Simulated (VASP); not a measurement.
Write the native input for VASP 6.6.1 that does the following.

```yaml
Task: single point
Functional: PBE
Dispersion: D3(BJ)
Potentials_or_basis: VASP PAW PBE potentials, release 64 (Nb_sv, S, Se)
Cutoff: 520 eV
k_mesh: 15 × 15 × 1
Occupations: gaussian, width 0.1 eV
Spin: no spin polarisation
Dipole_correction: yes
Further_INCAR_settings: ALGO = Fast; EDIFF = 1e-06; NBANDS = 20
```

The structure of NbSeS lies in POSCAR:

```
NbSeS
1.0
    3.3726767403      0.0000000000      0.0000000000
   -1.6863383701      2.9208237358      0.0000000000
    0.0000000000      0.0000000000     32.0000000000
Nb S Se
1 1 1
Direct
    0.0000000000      0.0000000000      0.5023334784
    0.3333333333      0.6666666667      0.5496374210
    0.3333333333      0.6666666667      0.4480291006
```

The cell was built by a generator and needn't be a form met in nature.

These files were run (other wordings do the same):

INCAR

```
PREC = Accurate ; ENCUT = 520
EDIFF = 1E-6 ; ISMEAR = 0
SIGMA = 0.1 ; LREAL = False
LASPH = True ; NELM = 100
ALGO = Fast ; ISIF = 2
LWAVE = False ; LCHARG = False
LDIPOL = True ; IDIPOL = 3
DIPOL = 0.5 0.5 0.500 ; GGA = PE
IVDW = 12 ; NBANDS = 20
```

KPOINTS

```
Automatic mesh
0
Gamma
  15 15 1
```

Potentials or basis: VASP PAW PBE potentials, release 64 (Nb_sv, S, Se).

The run is started by

```sh
$ cat potpaw_PBE.64/Nb_sv/POTCAR potpaw_PBE.64/S/POTCAR potpaw_PBE.64/Se/POTCAR > POTCAR
$ mpirun -np 1 vasp_std > vasp.out
```

Results of the run:

```json
{
  "Largest force": "0.079 eV/Å",
  "Band gap on the k mesh": "none (metal or under the smearing width)",
  "Dispersion energy per atom": "-0.321 eV"
}
```

Run time: 8.1 min on 1 thread of Intel(R) Xeon(R) Platinum 8259CL CPU @ 2.50GHz (Skylake/Cascade Lake) (shared host), peak memory 0.54 GiB.
